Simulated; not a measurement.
# CoF2, relaxed

The start is CoF2, a structure type of another compound, with these elements put in. Where does it settle when we relax the atoms in a fixed cell, and what is it like there?

Method: DFT, PBE, with U_eff = 1.9 eV on Co d, collinear spin, plane waves, PAW.

**1. The system as given**

Symmetry: P4_2/mnm, No. 136, tetragonal system. Conventional cell: a = 4.774 Å, b = 4.774 Å, c = 3.242 Å, α = 90.00°, β = 90.00°, γ = 90.00°. Co (site symmetry mmm) has 6 F at 2.06 to 2.09 Å as nearest neighbours. Around F (site symmetry m2m) lie 3 Co at 2.06 to 2.09 Å.

Structure file:

```
CELL_PARAMETERS angstrom
4.77402 0.00000 0.00000
0.00000 4.77402 0.00000
0.00000 0.00000 3.24240
ATOMIC_POSITIONS crystal
Co 0.00000 0.00000 0.00000
Co 0.50000 0.50000 0.50000
F 0.30500 0.30500 0.00000
F 0.19500 0.80500 0.50000
F 0.69500 0.69500 0.00000
F 0.80500 0.19500 0.50000
```

It starts from an earlier solution of the starting cell (checkpoint.read).

**2. The relaxation**

input.yaml reads:

```yaml
crystal:
  lattice:
    - [4.774021, 0.0, 0.0]
    - [0.0, 4.774021, 0.0]
    - [0.0, 0.0, 3.242404]
  atoms:
    - { symbol: Co, position: [0.0, 0.0, 0.0], spin: 3.0 }
    - { symbol: Co, position: [0.5, 0.5, 0.5], spin: 3.0 }
    - { symbol: F, position: [0.305, 0.305, 0.0], spin: 0.0 }
    - { symbol: F, position: [0.195, 0.805, 0.5], spin: 0.0 }
    - { symbol: F, position: [0.695, 0.695, 0.0], spin: 0.0 }
    - { symbol: F, position: [0.805, 0.195, 0.5], spin: 0.0 }
  symmetry: { detect: false, time_reversal: true }
kpoints:
  mp_grid: { grid: [5, 5, 7], shift: [0, 0, 0] }
magnetization:
  spin_polarized: true
scf:
  occupations: { method: fermi_dirac, width: 0.0139 }
  lower_state_search: "off"
hamiltonian:
  pseudopotentials: { kind: paw }
  xc: pbe
  hubbard:
    projectors: all-electron-ortho-atomic
    sites: [{ species: Co, l: d, u_eff: 1.9 }]
basis:
  ecutwfc: 420
  fft_grid_basis: typed
relax:
  max_steps: 80
  f_tol: 0.03
output:
  forces: true
  stress: true
  eigenvalues: true
  bader: true
  populations: true
  elf: true
  write_potential: true
  volumetric_format: npy
  dos:
    e_range: [-12, 8]
    de: 0.05
    projected: { site_lists: { Co: [Co], F: [F] } }
  write_density: true
checkpoint:
  read: saved_state
```

On the command line:

```bash
> dft run input.yaml --threads 2 --pin off --max-ram 4096MiB --backend cpu --events-out ev --progress --plain --runs-dir out
```

Standard output, cut to the lines that bear on the results:

```text
Warning: output.stress: scf.convergence.dr2_threshold = 1e-7 eV (the SCF's general default) is looser than the 6e-10 eV advised for a printed stress (1e-10 eV for each atom of the cell: 6). What an SCF threshold leaves in a stress goes as its square root, and in the free energy as the [...]
Warning: checkpoint.read: basis.xc_grid differs: saved 1, current 2 (points along each axis for each point of the dense box; where the key is left out runs that use forces, runs that use the stress, dielectric runs by a finite field, finite-displacement phonons, runs of [...]
Warning: RAYON_NUM_THREADS=2 ignored (pool sized by the plan → 2); use --threads N
Co: projections on atomic orbitals take those of the free atom [Ne] 3s2 3p6 3d7 4s2, of charge +0.00 (hamiltonian.pseudopotentials.projection_atoms); the dataset's partial waves leave at most 1.4e-6 of an orbital's norm unspanned inside its sphere
F: projections on atomic orbitals take those of the free atom [He] 2s2 2p5, of charge +0.00 (hamiltonian.pseudopotentials.projection_atoms); the dataset's partial waves leave at most 1.6e-8 of an orbital's norm unspanned inside its sphere
the start keeps a symmetry that the run doesn't impose, so 6 atoms are moved at random by 1.00e-2 Å, to let the relaxation leave a saddle point. relax.escape_saddle: false keeps them in place
[...]
Pseudopotentials: kind: paw
Pseudopotential: Co, paw, valence charge 17, recommended cutoff 420 eV (normal), Co.paw
Pseudopotential: F, paw, valence charge 7, recommended cutoff 420 eV (normal), F.paw
Functional definition: PBE
[...]
Crystal: 6 atoms, lattice volume = 73.899 Å³
Basis set: ecut = 420 eV, 1443 PW (Γ), exchange–correlation on 64×64×48 points (8 copies of the dense FFT grid, shifted against one another)
Bands: 41, of which v1, the nominal top of the filled ones, is band 31 counted from 1 (30 counted from 0)
Symmetry: 1 space group operations
k-points: 88 of 175 (time reversal used)
[...]
Starting moments: Σ|m| = 6 μB on 2 of 6 sites; this step starts from the density that it was given
[...]
SCF iter   1: F=—  HF=-13481.779635 eV  |F-HF|=—  |Δ(HF+E_count)|=         —  Δρ=4.08e-2 (↑4.08e-2 ↓3.67e-2)  dr2=4.99e-2  dr2_m=8.68e-1  M=0.000 μB ∫|m|=5.748 μB  β_m=0.30  ethr=7.92e-5  ⟨swp⟩=2.0  Hψ=36572  notcnv=0
[...]
spin=Collinear: Resta preconditioning applied to the charge; magnetization (m = ρ↑ − ρ↓) channel mixes plain (no charge-response kernel on spin).
[...]
spin-set hold released at iteration 7 (site moments contracting): the magnetisation degrees of freedom join the quasi-Newton model from the next iteration; the mixer history was flushed
[...]
WARN: the starting moments were not kept: 1 of 2 ended reversed and 1 kept their direction, counting a site from 0.1 of the cell's largest site moment. The largest reversed, site 0 (counted from 0, in the order of the report's site_moments_mub), started with +3.0 μB and closes at -2.6e0 [...]
spin=Collinear: Resta preconditioning applied to the charge; magnetization (m = ρ↑ − ρ↓) channel mixes plain (no charge-response kernel on spin).
[...]
SCF iter   5: F=—  HF=-13484.460600 eV  |F-HF|=—  |Δ(HF+E_count)|=   3.25e-6  Δρ=6.34e-5 (↑6.34e-5 ↓5.24e-5)  dr2=3.18e-6  dr2_m=5.45e-7  M=0.000 μB ∫|m|=5.754 μB  β_m=0.88  ethr=1.46e-8  ⟨swp⟩=2.0  Hψ=10434  notcnv=0  defer=830
```

**3. The log goes on**

Output, continued, cut to the lines that bear on the results:

```text
SCF iter   6: F=—  HF=-13484.460602 eV  |F-HF|=—  |Δ(HF+E_count)|=   1.66e-6  Δρ=3.73e-5 (↑3.73e-5 ↓2.54e-5)  dr2=5.99e-7  dr2_m=2.62e-7  M=0.000 μB ∫|m|=5.754 μB  β_m=0.94  ethr=5.12e-9  ⟨swp⟩=2.0  Hψ=9752  notcnv=0  defer=830
[...]
relax step   1: F+E_penalty+E_count = -13484.46060463 eV  Δ(F+E_penalty+E_count) = +0.000e0 eV  max|allowed force component| = 1.691e-1 eV/Å  Δτ_max = 0.0000 Å  (9 SCF iters, accepted)
[...]
relax step   2: F+E_penalty+E_count = -13484.46167528 eV  Δ(F+E_penalty+E_count) = -1.071e-3 eV  max|allowed force component| = 1.103e-1 eV/Å  Δτ_max = 0.0047 Å  (4 SCF iters, dr2 threshold 1.79e-6 eV, accepted)
[...]
relax step   3: F+E_penalty+E_count = -13484.46252970 eV  Δ(F+E_penalty+E_count) = -8.544e-4 eV  max|allowed force component| = 1.903e-3 eV/Å  Δτ_max = 0.0103 Å  (9 SCF iters, accepted)
[...]
WARN: the relaxation ended near the 16 symmetry operations of its rattled start. A stable structure does so, and so can a saddle point along a move or strain that wasn't checked. `relax.random_displacement` or `relax.escape_saddle: true` tries the moves, and a distorted `crystal.lattice` a strain
[...]
    - { symbol: Co, position: [0.5001742022102375, 0.5009360650409169, 0.50097500416994] }
    - { symbol: F, position: [0.3044203467601481, 0.305395969538579, 0.0009531928509196478] }
    - { symbol: F, position: [0.1959108757036971, 0.8053997566920035, 0.5009644459016668] }
    - { symbol: F, position: [0.6958462112109668, 0.6965540561232526, 0.0009749015643946529] }
    - { symbol: F, position: [0.8044856052985676, 0.19659371319318536, 0.5009313723219703] }
--- Löwdin populations: 6 sites ---
  site symbol       q [e]    m [muB]
     0     Co     15.6326    -2.7319
     1     Co     15.6326     2.7319
     2      F      7.6332     0.0308
     3      F      7.6332    -0.0309
     4      F      7.6332     0.0308
     5      F      7.6332    -0.0308
  spilling = 0.003255 (of n_electrons = 62.000000)
--- Bader charges: 6 sites ---
  site symbol  charge [e]  shift [e]    m [muB]
     0     Co      1.4887     0.0016    -2.7349
     1     Co      1.4887     0.0016     2.7349
     2      F     -0.7444     0.0008     0.0273
     3      F     -0.7444     0.0008    -0.0273
     4      F     -0.7444     0.0008     0.0273
     5      F     -0.7443     0.0008    -0.0272
  estimated error of the sums over rays = 2.0e-4 e
```

It took 3 min on 2 threads, shared host; peak memory 0.69 GiB.

Relaxation path:

```csv
step,energy from step 1 (eV/cell),largest force component (eV/Å)
1,0.0000,0.1691
2,-0.0011,0.1103
3,-0.0019,0.0019
```

Step 1 is the start, which the program shook by about 0.01 Å to leave a possible saddle point.

**4. Total and projected density of states**

Counts of states in windows (eV from the Fermi level; tetrahedra), total and projected:

```
from    to  total    up  down  Co d   F p
-8.0  -7.0   1.84  0.92  0.92  0.26  1.40
-7.0  -6.0   6.94  3.47  3.47  1.62  5.04
-6.0  -5.0   8.69  4.34  4.34  1.53  6.99
-5.0  -4.0   5.93  2.96  2.96  0.53  5.35
-4.0  -3.0   3.87  1.93  1.93  2.12  1.72
-3.0  -2.0   6.73  3.37  3.37  4.81  1.82
-2.0  -1.0   4.01  2.00  2.00  3.53  0.45
-1.0   0.0   0.00  0.00  0.00  0.00  0.00
 0.0   1.0   0.00  0.00  0.00  0.00  0.00
 1.0   2.0   2.10  1.05  1.05  2.00  0.08
 2.0   3.0   3.95  1.98  1.98  3.42  0.38
 3.0   4.0   0.27  0.14  0.14  0.01  0.03
 4.0   5.0   0.55  0.27  0.27  0.01  0.06
```

On the mesh the valence top lies at -1.15 eV and the conduction bottom at 1.16 eV on this scale.

**5. Charges and moments**

By element, from the tables in the log (a charge is positive for electrons lost): Löwdin charges also hold the electrons that the projection spills.

| element | atoms | Bader charge (e) | Bader volume (Å³) | Löwdin charge (e) | Bader moment, size (μB) |
| --- | --- | --- | --- | --- | --- |
| Co | 2 | +1.49 | 9.9 | +1.36 | 2.73 |
| F | 4 | -0.74 | 13.5 | -0.63 | 0.03 |

The Löwdin projection spills 0.3 % of the electrons and depends on the orbitals chosen; where it disagrees with Bader's partition, neither is an observable.

Occupation eigenvalues of the Hubbard shells:

```
atom  shell  spin               eigenvalues
 Co1      d    up  0.04 0.10 0.11 1.00 1.00
 Co1      d  down  0.99 1.00 1.00 1.00 1.00
 Co2      d    up  0.99 1.00 1.00 1.00 1.00
 Co2      d  down  0.04 0.10 0.11 1.00 1.00
```

The main site moments: Co1 down, Co2 up.

**6. Real-space fields**

Maps in the plane spanned by a and b at height 0.001 along c (axes of the input's cell), one cell: a runs left to right (14 points from zero), b bottom to top (14 points), 90° apart. These are the smooth PAW fields, not the true ones near the nuclei.

Valence density. Ten steps from '0' (0.02 e/Å³) to '9' (57.30 e/Å³), finer at the low end (step k begins (100^(k/10) - 1)/99 of the way up):
```
76200000000025
32100000011112
00000000244310
00000000366410
00000000256410
00000000123200
00000000000000
00023210000000
00146520000000
00146630000000
00134420000000
32111100000012
75200000000026
97300000000037
```

Spin density. Values in e/Å³, 14 rows by 14 columns:
```
 -3.81  -0.53  -0.09  -0.03  -0.01   0.00   0.00   0.00   0.00   0.00  -0.01  -0.06  -0.42  -1.73
 -0.63  -0.09   0.01   0.00   0.00   0.00   0.00   0.00   0.00   0.00   0.00   0.00  -0.09  -0.42
 -0.09  -0.03   0.00   0.00   0.00   0.00   0.00   0.00   0.00  -0.01  -0.04   0.00   0.00  -0.06
 -0.01  -0.01   0.00   0.00   0.00   0.00   0.00   0.00   0.01   0.05  -0.06  -0.04   0.00  -0.01
  0.00   0.00   0.00   0.00   0.00   0.00   0.00   0.00   0.00   0.07   0.05  -0.01   0.00   0.00
  0.00   0.00   0.00   0.00   0.00   0.00   0.00   0.00  -0.01   0.00   0.01   0.00   0.00   0.00
  0.00   0.00   0.00   0.00   0.00   0.00   0.00   0.00   0.00   0.00   0.00   0.00   0.00   0.00
  0.00   0.00   0.00   0.00   0.01   0.00  -0.01   0.00   0.00   0.00   0.00   0.00   0.00   0.00
  0.00   0.00   0.00  -0.01   0.05   0.08   0.00   0.00   0.00   0.00   0.00   0.00   0.00   0.00
 -0.01  -0.01   0.00  -0.04  -0.06   0.04   0.01   0.00   0.00   0.00   0.00   0.00   0.00  -0.01
 -0.09  -0.06   0.00   0.01  -0.04  -0.01   0.00   0.00   0.00   0.00   0.00   0.00   0.00  -0.03
 -0.66  -0.44  -0.09   0.00   0.00   0.00   0.00   0.00   0.00   0.00   0.00   0.00   0.01  -0.09
 -3.99  -1.80  -0.44  -0.06  -0.01   0.00   0.00   0.00   0.00   0.00  -0.01  -0.04  -0.10  -0.57
-11.60  -3.91  -0.64  -0.09  -0.01   0.00   0.00   0.00   0.00   0.00  -0.01  -0.09  -0.65  -3.90
```

Atoms within 0.2 Å of the plane, in fractions of a and b: Co at (0.00, 0.00), F at (0.30, 0.31), F at (0.70, 0.70).

Along short contacts, where the density is least:

| contact | length (Å) | minimum at (fraction) | density (e/Å³) | ELF |
| --- | --- | --- | --- | --- |
| Co2–F6 | 2.055 | 0.50 | 0.430 | 0.10 |

**7. What came out**

| quantity | value |
| --- | --- |
| moves | 2 |
| energy gained | 0.3 meV/atom |
| largest move | 0.00 Å |
| space group (0.01 Å), before / after | P4_2/mnm / P4_2/mnm |
| pressure left in the fixed cell | -1.3 GPa |
| gap (mesh) | 2.31 eV, indirect |
| least direct gap | 2.37 eV |
| Bader charges | Co +1.49, F -0.74 e |
| net moment | 0.00 μB per cell |
| largest moment | 2.73 μB on Co (Bader basin) |

In words: In the fixed cell the atoms end where they began within the cell. The levels show a gap of 2.31 eV, with the least direct gap at 2.37 eV; within 0.7 eV of the edges the states project mainly on Co d (88 %) below and Co d (95 %) above. The moments, up to 2.73 μB on Co, are compensated: the net moment is 0.00 μB per cell against 5.75 μB of absolute spin density. Co loses most charge (+1.49 e on average) and F gains most (-0.74 e).

Limits of this run: the program displaced the start to leave a saddle point; one start, so the state may not be the lowest; gaps of Fe, Co and Ni magnets can come out low on these datasets; the SCF threshold is loose for a stress.
